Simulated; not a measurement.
## GdSi in the FeB-type structure

The computed numbers are results of r²SCAN, scalar-relativistic (collinear spin) in a plane-wave PAW code at 500 eV, 4×8×6 k-mesh, Gaussian smearing of 0.05 eV. The datasets are the program's generated set soft_2.

```
Gd Si
1.0
     7.95128    0.00000    0.00000
     0.00000    3.88840    0.00000
     0.00000    0.00000    5.75595
Gd Si
4 4
Direct
  0.82077 0.25000 0.11566
  0.32077 0.25000 0.38434
  0.17923 0.75000 0.88434
  0.67923 0.75000 0.61566
  0.96602 0.25000 0.62118
  0.46602 0.25000 0.87882
  0.03398 0.75000 0.37882
  0.53398 0.75000 0.12118
```

The start was a prototype's sites filled with these elements; the Crystallography Open Database holds the compound in this structure.

Magnetic state: ferromagnetic, site spin moments Gd 7.23; Si -0.06 μB.

The run above is the reference. The same cell was run again with other input settings; several of them aren't fit for production, so the rows show the settings' effect and aren't properties of the material.

| keys changed | outcome | ΔE (meV/atom) | P (GPa) | gap on the mesh (eV) | cell moment (μB) | largest force component (eV/Å) | SCF iterations | rough core-seconds | new warnings |
| --- | --- | --- | --- | --- | --- | --- | --- | --- | --- |
| none (reference) | converged | 0.0 | 0.1 | metal | 30.45 | 0.007 | – | – | – |
| hamiltonian.hubbard: {"sites": [{"species": "Gd", "l": "f", "u_eff": 3.0}], "double_counting": "fll"}; scf.occupations.method: "gaussian" → "cold"; scf.occupations.width: 0.05 → 0.001 | converged | – | 0.3 | metal | 30.59 | 0.012 | 14 | 210 | filled band counts differ across k points |
| basis.ecutwfc: 500 → "33.1 Ry"; crystal.symmetry: {"detect": false} | converged | 1.3 | 0.1 | metal | 30.45 | 0.006 | 16 | 500 | cutoff below recommended |
| kpoints.mp_grid.grid: [4, 8, 6] → [6, 12, 9]; scf.mixing.algorithm: "msr1"; scf.mixing.beta: 0.05 | converged | 1.3 | 0.1 | metal | 30.38 | 0.014 | 12 | 400 | – |
| scf.initial_density.chi_scale: 0.0 | converged | 0.0 | 0.1 | metal | 30.45 | 0.007 | 16 | 220 | – |
| accuracy: "high" | converged | 0.0 | 0.1 | metal | 30.45 | 0.007 | 20 | 290 | – |

ΔE is the energy with the smearing extrapolated to zero. It is left out where the change alters the Hamiltonian or the spin treatment. The varied runs start from atomic densities (corrected by the program's trained start where that serves), with the default search for lower states unless a row changes it, while the reference went on from a saved state, so a magnet may end in another state whatever the setting.

Task: What happens with these changes: scf.algorithm: "density_mixing"; hamiltonian.xc: "r2scan" → "pbe"?

Result: outcome converged, P (GPa) 0.4, gap on the mesh (eV) metal, cell moment (μB) 29.26, largest force component (eV/Å) 0.228, SCF iterations 10, rough core-seconds 100.

Of the reference: Without a U the 4f levels of Gd lie too near the Fermi level, so their share of the states there, and what hangs on it, is overstated. No spin–orbit coupling, a notable omission for heavy elements. The run wasn't fully tested for a lower electronic state. Site moments are of spin, integrated over atomic spheres. The moments were started parallel, and the real magnetic order may be another.

Hardware used for the timed runs behind this: 4 threads of Intel Xeon 6975P-C (Granite Rapids). The hosts were shared, and the program was a development build.
